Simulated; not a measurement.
The system is MnSi.

```
CELL_PARAMETERS angstrom
2.98743 0.00000 0.00000
0.00000 2.98743 0.00000
0.00000 0.00000 2.98743
ATOMIC_POSITIONS crystal
Mn 0.50000 0.50000 0.50000
Si 0.00000 0.00000 0.00000
```

The cell was built by a generator and needn't be a form met in nature.

* Program: an electronic-structure code
* Task: relaxation of cell and atoms
* Functional: B3LYP
* Potentials or basis: built-in PAW
* Cutoff: 420 eV (not typed: the program's choice for these potentials)
* k mesh: 5 × 5 × 5
* Occupations: fermi-dirac, width 0.05 eV
* Spin: collinear spin, ferromagnetic start
* Starting moments: [4.0, 0.0] μB

At the start: volume 13.33 Å³/atom.

How do energy, volume and symmetry change on relaxing?

It ends after 6 steps and the volume is 11.16 Å³/atom (-16.3 %); space group Pm-3m (No. 221, to 0.05 Å); moment 1.00 μB per cell.

The path:
```csv
step,energy change (eV),largest force (eV/Å),volume (Å³)
1,0.0000,0.0000,26.66
2,-0.3213,0.0000,23.29
3,-0.3458,0.0000,22.48
4,-0.3459,0.0000,22.17
5,-0.3466,0.0000,22.33
6,-0.3448,0.0000,22.33
```

Final structure:
```
CELL_PARAMETERS angstrom
2.81590 0.00000 0.00000
0.00000 2.81590 0.00000
0.00000 0.00000 2.81590
ATOMIC_POSITIONS crystal
Mn 0.50000 0.50000 0.50000
Si 0.00000 0.00000 0.00000
```

Caveat: the k mesh is coarse (spacing up to 0.42 Å⁻¹), so the values aren't converged, least of all with exact exchange; the magnetic or orbital state may not be the lowest; the volume moved by over 15 %; the plane-wave basis is chosen anew once the cell has moved, so the energies of steps on either side of that aren't comparable; the PAW data sets come from PBE, with cores solved anew for the run's functional, which leaves a small shift of forces and pressure.

Timing: the B3LYP cell relaxation behind this (2 atoms in its input) needed 2.5 min of wall time on one NVIDIA H100 GPU, with 2 threads of AMD EPYC 7R13 (Zen 3). The host was shared with other jobs. The program was a development build.
